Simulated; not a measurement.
The system is Nb2B.

```
Nb B
1.0
     4.40760   -0.08815    0.00000
    -2.28014    3.86118    0.00000
     0.00000    0.00000    2.66855
Nb B
2 1
Direct
  0.33333 0.66667 0.50000
  0.66667 0.33333 0.50000
  0.00000 0.00000 0.00000
```

The cell was built by a generator and needn't be a form met in nature.

The cell isn't the ideal one: strained by -4 %.

- Program: an electronic-structure code
- Task: relaxation of the atoms
- Functional: PBE
- Potentials or basis: built-in PAW
- Cutoff: 420 eV (not typed: the program's choice for these potentials)
- k mesh: 7 × 7 × 10
- Occupations: fermi-dirac, width 0.05 eV
- Spin: no spin polarisation

At the start: volume 14.96 Å³/atom.

Problem. Where does the relaxation end?

Solution. Over 4 steps the energy falls by 8.7 meV/atom; space group P2/m (No. 10, to 0.05 Å).

Step by step:
```csv
step,energy change (eV),largest force (eV/Å)
1,0.0000,0.6952
2,-0.0255,0.1208
3,-0.0261,0.0222
4,-0.0261,0.0005
```

Final structure:
```xyz
3
Lattice="4.4076 -0.0882 0.0000 -2.2801 3.8612 0.0000 0.0000 0.0000 2.6686" Properties=species:S:1:pos:R:3 pbc="T T T"
Nb   -0.0147    2.5426    1.3343
Nb    2.1422    1.2304    1.3343
B     0.0000    0.0000    0.0000
```

Caveat: the thresholds are loose for stress.

Cost: the PBE relaxation behind this (3 atoms in its input) took 24 s on 2 threads of AMD EPYC 7R43 (Zen 3), with a peak memory of 0.46 GiB. Launch command: `dft run input.yaml --threads 2 --pin off --max-ram 5632MiB --backend cpu --events-out ev --progress --plain --runs-dir out`. The host was shared, and the program was a development build.
